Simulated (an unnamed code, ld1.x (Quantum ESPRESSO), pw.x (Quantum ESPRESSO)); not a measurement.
# cadmium (Cd): does the PAW potential hold in the solid?

ld1.x (Quantum ESPRESSO) 7.5 input, shortened:

```
&input
   title='Cd', zed=48., rel=1, dft='PBE', iswitch=3,
   config='[Kr] 4d10 5s1 5p0'
 /
 &inputp
   pseudotype=3, lpaw=.true., tm=.true., lloc=-1, rcloc=1.90,
   nlcc=.false.,
   which_augfun='BESSEL', rmatch_augfun=1.60
 /
6
5S  1  0   1.00   0.00  1.75  2.20  0.0
5S  1  0   0.00  -0.25  1.75  2.20  0.0
5P  2  1   0.00   0.00  1.90  2.60  0.0
5P  2  1   0.00  -0.15  1.90  2.60  0.0
4D  3  2  10.00   0.00  1.50  1.60  0.0
4D  3  2   0.00  -0.50  1.50  1.60  0.0
 &test
   configts(1)='4d10 5s1 5p0'
 /
```

Atomic tests: cutoffs needed: 45 Ry and 80 Ry (the cutoffs (Ry, on a coarse ladder) from which the occupation-weighted sum of valence levels, in a spherical-Bessel basis at the reference potential, stays within 10 and 1 mRy of its value at 400 Ry); ghost test: no extra level below or beside the all-electron valence levels (s, p, d, f tested) (spherical-Bessel basis up to 400 Ry, 20 bohr box); largest excitation error: -748 meV (all-electron minus pseudo) for 4d8 5s0 5p0, out of 7 test configurations.

Crystal test: bcc Cd in pw.x 7.5, no spin, 13³ k-points, Fermi–Dirac smearing 0.01 Ry, cutoffs 100/800 Ry. The reference is all-electron LAPW (unnamed code) with the same functional, mesh and smearing; V0 and B0 come from Birch–Murnaghan fits to the pressures at five volumes. Errors are pseudo minus all-electron; Δ is the rms difference of the E(V) curves that follow from these fits, minima aligned, over ±6 % about the mean V0. Mesh and smearing are coarse, so the numbers serve the comparison and aren't converged zero-temperature values; the lattice is a test structure that the element need not adopt.

All-electron: a0 = 3.603 Å (V0 = 23.38 Å³/atom), B0 = 37.4 GPa.

Q: How far does the potential miss the all-electron equation of state?

A: mean pressure error (GPa): -0.79; a0 (Å): 3.578; a0 error (%): -0.70; B0 error (%): +8.0; Δ (meV/atom): 4.1. This is a poor potential for the solid. The logarithmic derivative shows an extra or strongly shifted pseudo pole above the reference energy (s near 0.85 Ry).

| V (Å³/atom) | P all-electron (GPa) | P pseudo (GPa) |
| --- | --- | --- |
| 22.321 | 2.01 | 1.11 |
| 22.909 | 0.82 | -0.02 |
| 23.496 | -0.18 | -0.96 |
| 24.083 | -1.00 | -1.74 |
| 24.671 | -1.68 | -2.38 |

Q: At the middle volume, how do free energy and pressure move when the wave cutoff is lowered (ecutrho held at 800 Ry)?

A:

| cutoff (Ry) | shift of F (meV/atom) | shift of P (GPa) |
| --- | --- | --- |
| 45 | +100.8 | -0.26 |
| 60 | +42.9 | -1.45 |
| 80 | +6.1 | +0.14 |

Input at the middle volume:

```
&control
  calculation='scf', prefix='x', pseudo_dir='./', outdir='./tmp', tstress=.true., disk_io='none'
/
&system
  ibrav=0, nat=1, ntyp=1, ecutwfc=100, ecutrho=800, nbnd=14,
  occupations='smearing', smearing='fd', degauss=0.01
/
&electrons
  conv_thr=1e-09, mixing_beta=0.4, electron_maxstep=70
/
ATOMIC_SPECIES
Cd 1.0 Cd.UPF
CELL_PARAMETERS angstrom
  -1.80431066 1.80431066 1.80431066
  1.80431066 -1.80431066 1.80431066
  1.80431066 1.80431066 -1.80431066
ATOMIC_POSITIONS crystal
Cd 0.0000 0.0000 0.0000
K_POINTS automatic
13 13 13 0 0 0
```

```bash
pw.x < Cd.scf.in > Cd.scf.out
```

Lines of the output:

```
Message from routine setup:
     using ibrav=0 with symmetry is DISCOURAGED, use correct ibrav instead
     lattice parameter (alat)  =       5.9057  a.u.
     unit-cell volume          =     158.5589 (a.u.)^3
     number of electrons       =        12.00
     number of Kohn-Sham states=           14
     kinetic-energy cutoff     =     100.0000  Ry
     charge density cutoff     =     800.0000  Ry
     scf convergence threshold =      1.0E-09
     Exchange-correlation= SLA  PW   PBX  PBC
     number of k points=    84  Fermi-Dirac smearing, width (Ry)=  0.0100
     iteration #  1     ecut=   100.00 Ry     beta= 0.40
     total energy              =    -381.49846265 Ry
     estimated scf accuracy    <       1.74408711 Ry
     iteration #  2     ecut=   100.00 Ry     beta= 0.40
     total energy              =    -381.89436767 Ry
     estimated scf accuracy    <       0.00726037 Ry
     iteration #  3     ecut=   100.00 Ry     beta= 0.40
     total energy              =    -381.88892322 Ry
     estimated scf accuracy    <       0.00319772 Ry
     iteration #  4     ecut=   100.00 Ry     beta= 0.40
     total energy              =    -381.88926624 Ry
     estimated scf accuracy    <       0.00035204 Ry
     iteration #  5     ecut=   100.00 Ry     beta= 0.40
     total energy              =    -381.88936051 Ry
     estimated scf accuracy    <       0.00030168 Ry
     iteration #  6     ecut=   100.00 Ry     beta= 0.40
     total energy              =    -381.88942451 Ry
     estimated scf accuracy    <       0.00000113 Ry
     iteration #  7     ecut=   100.00 Ry     beta= 0.40
     total energy              =    -381.88942474 Ry
     estimated scf accuracy    <       0.00000026 Ry
     iteration #  8     ecut=   100.00 Ry     beta= 0.40
     total energy              =    -381.88942473 Ry
     estimated scf accuracy    <       0.00000002 Ry
     iteration #  9     ecut=   100.00 Ry     beta= 0.40
     total energy              =    -381.88942472 Ry
     estimated scf accuracy    <          8.9E-09 Ry
     iteration # 10     ecut=   100.00 Ry     beta= 0.40
     the Fermi energy is    10.5038 ev
!    total energy              =    -381.88942473 Ry
     estimated scf accuracy    <          2.0E-12 Ry
     smearing contrib. (-TS)   =      -0.00171142 Ry
     The total energy is F=E-TS. E is the sum of the following terms:
     one-electron contribution =     -19.09693519 Ry
     hartree contribution      =      21.01108745 Ry
     xc contribution           =     -13.03159137 Ry
     ewald contribution        =     -76.84793996 Ry
     one-center paw contrib.   =    -293.92233424 Ry
     convergence has been achieved in  10 iterations
          total   stress  (Ry/bohr**3)                   (kbar)     P=       -9.64
     Message from routine punch:
     Nothing written, as per user request (disk_io='none')
```

The run at the middle volume (84 k-points, 10 iterations) took about 63 s on one core of a shared host (Neoverse-V1, 32 threads, 247 GiB, load 18).
